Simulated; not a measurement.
## Relaxing yttrium (simple cubic)

Level of theory: DFT, r2SCAN, plane waves (500 eV) with PAW, scalar-relativistic. (PAW data from PBE, frozen cores regenerated.)

k-point mesh 10×10×10, Fermi-Dirac smearing 0.1 eV, no spin polarisation. Cell and atoms relax.

Starting structure:

```cif
data_structure
_symmetry_space_group_name_H-M 'P 1'
_symmetry_Int_Tables_number 1
_cell_length_a 3.2913
_cell_length_b 3.2913
_cell_length_c 3.2913
_cell_angle_alpha 90.000
_cell_angle_beta 90.000
_cell_angle_gamma 90.000
_cell_volume 35.65
loop_
_atom_site_label
_atom_site_type_symbol
_atom_site_fract_x
_atom_site_fract_y
_atom_site_fract_z
_atom_site_occupancy
Y1 Y 0.00000 0.00000 0.00000 1
```

Q: What cell does the relaxation end in?

A: Pm-3m with a = 3.267 Å; 34.86 Å³ per atom against 35.65 at the start (-2.2 %).

Q: How much energy does the relaxation gain?

A: 1.4 meV per atom.

Path of the relaxation (the plane waves are chosen anew near the end, which can shift the energy a little):

```
step  E − E(final) (meV/atom)  V (Å³/atom)  P (GPa)  max force (eV/Å)
   0                     1.41       35.653    -0.56             0.000
   1                     0.09       35.104    -0.18             0.000
   2                    -0.07       34.855     0.00             0.000
   3                     0.00       34.855     0.00             0.000
```

Time and hardware: the r2SCAN relaxation behind this took 17 s on one thread of Intel Xeon Platinum 8259CL (Skylake/Cascade Lake). The command was `dft run input.yaml --threads 1 --pin off --max-ram 3584MiB --backend cpu --events-out ev --progress --plain --runs-dir out`. The host was shared, so the time is rough. The program was a development build.
